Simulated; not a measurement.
## F started at a second open point in rocksalt LiCl, 65 atoms, charge −1

Computed with DFT, PBEsol, PAW, plane waves.

Command:

```sh
dft run in.yaml --threads 7 --pin off --max-ram 13300MiB --runs-dir r --events-out ev --progress --plain
```

The input less its lattice and atoms:

```yaml
crystal:
  symmetry: { detect: false }
kpoints:
  mp_grid: { grid: [1, 1, 1], shift: [0.25, 0.25, 0.25] }
hamiltonian:
  xc: pbesol
total_charge: -1
scf:
  occupations: { method: fermi_dirac, width: 0.01 }
relax:
  f_tol: 0.03
  max_steps: 80
  escape_saddle: false
  adjacent_minimum: "off"
output:
  forces: true
  eigenvalues: true
  populations: true
  charged_corrections: { epsilon: 11 }
```

Start:

```
Cl Li F
1.0
    10.13271    0.00000    0.00000
     0.00000   10.13271    0.00000
     0.00000    0.00000   10.13271
Cl Li F
32 32 1
Direct
  0.24947 0.00238 0.00293
  0.25052 0.00283 0.49799
  0.25083 0.50512 0.00077
  0.24813 0.50218 0.50192
  0.75123 0.00151 0.99886
  0.74790 0.99778 0.49916
  0.74884 0.50609 0.99770
  0.75181 0.49796 0.50090
  0.00157 0.25354 0.99956
  0.00000 0.24938 0.49807
  0.00079 0.75100 0.99929
  0.00094 0.75206 0.50160
  0.50165 0.25056 0.99981
  0.49766 0.24875 0.49889
  0.50001 0.75145 0.99807
  0.49958 0.75069 0.50249
  0.00285 0.99998 0.25220
  0.00335 0.00383 0.75156
  0.99875 0.50329 0.25210
  0.00078 0.49870 0.75168
  0.50278 0.00011 0.25062
  0.50003 0.00068 0.74733
  0.50008 0.49970 0.25040
  0.50064 0.49953 0.75279
  0.24802 0.24984 0.24988
  0.24703 0.24896 0.75203
  0.24912 0.75298 0.25023
  0.25105 0.74960 0.74813
  0.74715 0.25036 0.25082
  0.74983 0.24646 0.74818
  0.74944 0.75185 0.25076
  0.74750 0.75006 0.74837
  0.99986 0.00023 0.00088
  0.00221 0.99765 0.49996
  0.00233 0.50200 0.99957
  0.99992 0.49959 0.50006
  0.50254 0.99758 0.00250
  0.50092 0.00219 0.50175
  0.49964 0.49941 0.99782
  0.50320 0.50029 0.50196
  0.25337 0.24846 0.00136
  0.25154 0.25167 0.49944
  0.24913 0.74871 0.99708
  0.24861 0.74753 0.50099
  0.74925 0.24776 0.99738
  0.75063 0.25087 0.50012
  0.75052 0.74772 0.99729
  0.74880 0.74788 0.49560
  0.24681 0.00100 0.24988
  0.24911 0.99682 0.75141
  0.24633 0.50031 0.25026
  0.24667 0.50101 0.75202
  0.75366 0.00093 0.24843
  0.75047 0.00060 0.74834
  0.74837 0.50227 0.25463
  0.74703 0.50339 0.75132
  0.99766 0.25143 0.25060
  0.99885 0.25052 0.75356
  0.99794 0.74598 0.24928
  0.00136 0.74566 0.75135
  0.50256 0.24709 0.25186
  0.50156 0.24800 0.75209
  0.50073 0.75392 0.25018
  0.49851 0.75132 0.74805
  0.37475 0.49899 0.37152
```

Steps:

```json
{"step": "start", "energy less the first (eV)": "0.000", "largest force component (eV/Å)": "8.606"}
{"step": "1", "energy less the first (eV)": "-3.476", "largest force component (eV/Å)": "4.928"}
{"step": "2", "energy less the first (eV)": "-5.195", "largest force component (eV/Å)": "2.130"}
{"step": "3", "energy less the first (eV)": "-6.045", "largest force component (eV/Å)": "0.554"}
{"step": "4", "energy less the first (eV)": "-6.382", "largest force component (eV/Å)": "0.391"}
{"step": "5", "energy less the first (eV)": "-6.503", "largest force component (eV/Å)": "0.514"}
{"step": "6", "energy less the first (eV)": "-6.663", "largest force component (eV/Å)": "0.399"}
{"step": "7", "energy less the first (eV)": "-6.914", "largest force component (eV/Å)": "0.156"}
{"step": "8", "energy less the first (eV)": "-7.022", "largest force component (eV/Å)": "0.076"}
{"step": "9", "energy less the first (eV)": "-7.048", "largest force component (eV/Å)": "0.015"}
{"step": "10", "energy less the first (eV)": "-7.050", "largest force component (eV/Å)": "0.042"}
{"step": "11", "energy less the first (eV)": "-7.051", "largest force component (eV/Å)": "0.004"}
```

A structure on the way, about -5.20 eV from the start:

```xyz
65
Lattice="10.1327 0.0000 0.0000 0.0000 10.1327 0.0000 0.0000 0.0000 10.1327" Properties=species:S:1:pos:R:3 pbc="T T T"
Cl    2.5303    0.0160    0.0176
Cl    2.5361    0.0208    5.0573
Cl    2.5323    5.1044    0.0006
Cl    2.2572    5.0857    5.3524
Cl    7.6151    0.0109   10.1217
Cl    7.5910   10.1184    5.0627
Cl    7.6338    5.1085   10.0775
Cl    7.6184    5.0534    5.0827
Cl    0.0047    2.5569    0.0036
Cl   10.1178    2.5140    5.0541
Cl    0.0042    7.6173   10.1243
Cl   10.1237    7.6312    5.0821
Cl    5.0803    2.5185   10.1185
Cl    5.0616    2.5051    5.0731
Cl    5.0664    7.6335   10.1055
Cl    5.0725    7.6238    5.0925
Cl    0.0108    0.0012    2.5429
Cl    0.0202    0.0235    7.6143
Cl   10.1127    5.0923    2.5418
Cl   10.0989    5.0585    7.6477
Cl    5.0897    0.0013    2.5333
Cl    5.0665    0.0061    7.5873
Cl    5.3493    5.0707    2.2654
Cl    5.0752    5.0599    7.6231
Cl    2.5065    2.5120    2.5179
Cl    2.5158    2.5132    7.6290
Cl    2.5157    7.6457    2.5250
Cl    2.5376    7.6177    7.6016
Cl    7.5975    2.5191    2.5360
Cl    7.5994    2.5037    7.5871
Cl    7.6106    7.6314    2.5360
Cl    7.5875    7.6103    7.5856
Li    0.0039    0.0054    0.0085
Li    0.0210   10.1156    5.0654
Li    0.0145    5.0831   10.1274
Li    0.0120    5.0614    5.0896
Li    5.0858   10.1126    0.0225
Li    5.0734    0.0178    5.0806
Li    5.0897    5.0638    0.0070
Li    5.0652    5.0693    5.0546
Li    2.5649    2.5232    0.0147
Li    2.5454    2.5912    5.0620
Li    2.5324    7.5879   10.1162
Li    2.5206    7.5359    5.0715
Li    7.5896    2.5283   10.1153
Li    7.6028    2.5402    5.0626
Li    7.5971    7.5687   10.1106
Li    7.5848    7.5826    5.0267
Li    2.5062    0.0089    2.5348
Li    2.5265   10.1117    7.6100
Li    2.5163    5.0705    2.5556
Li    2.4835    5.0713    7.6043
Li    7.6300    0.0094    2.5243
Li    7.6032    0.0035    7.5802
Li    7.5673    5.0856    2.5459
Li    7.5760    5.0975    7.6158
Li   10.1171    2.5480    2.5437
Li   10.1303    2.5449    7.6262
Li   10.1217    7.5659    2.5322
Li    0.0129    7.5542    7.6049
Li    5.0880    2.5582    2.5493
Li    5.0727    2.5191    7.6138
Li    5.0696    7.5850    2.5330
Li    5.0524    7.6077    7.5798
F     3.7890    5.0509    3.7771
```

End:

```
Cl Li F
1.0
    10.13271    0.00000    0.00000
     0.00000   10.13271    0.00000
     0.00000    0.00000   10.13271
Cl Li F
32 32 1
Direct
  0.24894 0.99674 0.99492
  0.25076 0.00384 0.49945
  0.25095 0.50126 0.00236
  0.22296 0.52845 0.52717
  0.74994 0.00223 0.00020
  0.75519 0.99675 0.50113
  0.75567 0.50301 0.99444
  0.74764 0.50118 0.49917
  0.99481 0.25091 0.99496
  0.00188 0.25295 0.49943
  0.00018 0.75197 0.00033
  0.99432 0.75760 0.50119
  0.49929 0.25294 0.00200
  0.52538 0.22580 0.52552
  0.50104 0.75760 0.99447
  0.49902 0.74965 0.49916
  0.99479 0.99674 0.24908
  0.00005 0.00223 0.75008
  0.00223 0.50126 0.25110
  0.99428 0.50301 0.75582
  0.49931 0.00384 0.25090
  0.50098 0.99674 0.75533
  0.52701 0.52843 0.22312
  0.49903 0.50118 0.74776
  0.22445 0.22571 0.22458
  0.25078 0.25293 0.74799
  0.25095 0.74953 0.25110
  0.24886 0.75766 0.75585
  0.74786 0.25293 0.25092
  0.75519 0.25090 0.75533
  0.75570 0.75765 0.24901
  0.74979 0.75195 0.74993
  0.00013 0.00213 0.00027
  0.00145 0.00367 0.49913
  0.00150 0.50093 0.00164
  0.99210 0.50501 0.50343
  0.49898 0.00367 0.00158
  0.50277 0.99455 0.50292
  0.50327 0.50499 0.99225
  0.48150 0.48539 0.48163
  0.24717 0.24890 0.99311
  0.26901 0.27242 0.48147
  0.25109 0.75074 0.00159
  0.24644 0.75962 0.50363
  0.74856 0.25306 0.00154
  0.75700 0.24881 0.50302
  0.75000 0.75201 0.00010
  0.74852 0.75071 0.49897
  0.24728 0.99464 0.24743
  0.25101 0.00365 0.74870
  0.26854 0.48533 0.26869
  0.24665 0.50502 0.75794
  0.74857 0.00365 0.25115
  0.74991 0.00207 0.75004
  0.75779 0.50500 0.24679
  0.74845 0.50088 0.74860
  0.99298 0.24890 0.24732
  0.00140 0.25306 0.74871
  0.00144 0.75073 0.25124
  0.99997 0.75201 0.75015
  0.48126 0.27236 0.26921
  0.50289 0.24880 0.75714
  0.50348 0.75961 0.24660
  0.49883 0.75071 0.74866
  0.37500 0.37936 0.37517
```

The calculation finished and met its thresholds.

Time: 91 s of wall time on 7 threads of a Neoverse-V2 processor, on a host shared with other runs; peak host memory 1.7 GiB.

(1) How much energy did the relaxation gain, and which atom moved most?

The one k point has no symmetry partners, which can distort the end along one axis.

Results:

(1) 7.05 eV in 11 steps, from a start with small random displacements (neighbours that lie too close to an added atom are first pushed off); atom 65 (F) moved 1.21 Å, the median atom 0.07 Å (drift of the whole cell removed).
